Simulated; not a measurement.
Level of theory: DFT PBE, scalar-relativistic, plane waves, PAW. All cells share a 420 eV cutoff and Γ-centred k meshes spaced at most about 0.3 Å⁻¹ (2π included). No spin polarisation.

Each guess is relaxed in cell and atoms at zero pressure, on a coarse mesh first where it starts far from rest and then on a converged one. The steps can't lower the symmetry of the start, but it can rise. Energies are static (0 K, no zero-point motion).

Two unrelaxed guesses for Zr2TiO6:

A. (collinear spin from parallel moments)

```xyz
9
Lattice="3.6419 0.0000 0.0000 -1.8210 3.1540 0.0000 0.0000 0.0000 8.9209" Properties=species:S:1:pos:R:3 pbc="T T T"
Zr    0.0000    2.1027    5.9473
Zr    1.8210    1.0513    2.9736
Ti    0.0000    0.0000    0.0000
O     0.0000    2.1027    8.1775
O     1.8210    1.0513    5.2038
O     0.0000    0.0000    2.2302
O     0.0000    0.0000    6.6906
O     0.0000    2.1027    3.7171
O     1.8210    1.0513    0.7434
```

B. (collinear spin from parallel moments)

```xyz
9
Lattice="4.0474 -2.3368 0.0000 4.0474 2.3368 0.0000 0.0000 0.0000 5.4173" Properties=species:S:1:pos:R:3 pbc="T T T"
Zr    1.8335    1.0586    1.8057
Zr    2.2139   -1.2782    3.6115
Ti    4.0474    0.2197    0.0000
O     4.4724   -0.6753    1.1647
O     6.4434   -0.4627    2.9704
O     5.2737    1.1380    4.7762
O     3.6224   -0.6753    4.2525
O     1.6513   -0.4627    2.4468
O     2.8210    1.1380    0.6410
```

Question: Do they relax into the same structure? If not, which is lower?

Answer: No. A ends lower, by 6 meV/atom. A: P-3m1 at 11.4 Å³/atom → P-3m1 at 10.6 Å³/atom; B: C2 at 11.4 Å³/atom → C2 at 23.6 Å³/atom. Counting O atoms around Ti and Zr (those within 1.25 times the shortest such distance or 1.15 times the sum of covalent radii, 1.27 where that leaves under three), the end of A has Zr 8, Ti 8 and the end of B has Zr 4, Ti 4. End of A. Conventional cell: a = 3.578 Å, c = 8.595 Å. Zr is surrounded by 8 O at 2.17–2.27 Å and 3 Ti at 3.47 Å; around Ti lie 2 O at 2.03 Å, 6 O at 2.15 Å and 6 Zr at 3.47 Å; O on its first site is surrounded by 3 Ti at 2.15 Å, 1 Zr at 2.17 Å and 6 O at 2.40–2.51 Å; 2 more sites not described. End of B. Conventional cell: a = 10.365 Å, b = 6.156 Å, c = 6.668 Å, β = 90.2°. Around Zr lie 4 O at 1.96–1.97 Å; around Ti lie 4 O at 1.82 Å; O on its first site is surrounded by 1 Ti at 1.82 Å and 1 Zr at 1.97 Å; 2 more sites not described.

Shaken at random and relaxed again, the end of A falls into a cell with Zr and Ti ordered on fluorite sites, space group C2 (No. 5), 10 meV/atom lower, so it is a saddle point or a shallow minimum. Shaken at random and relaxed again, the end of B came back. Neither end is the lowest form computed: that has space group C2 (No. 5) and lies 68 meV/atom below the better end. Some types were kept out of the candidates beforehand, so the set may lack a known form.
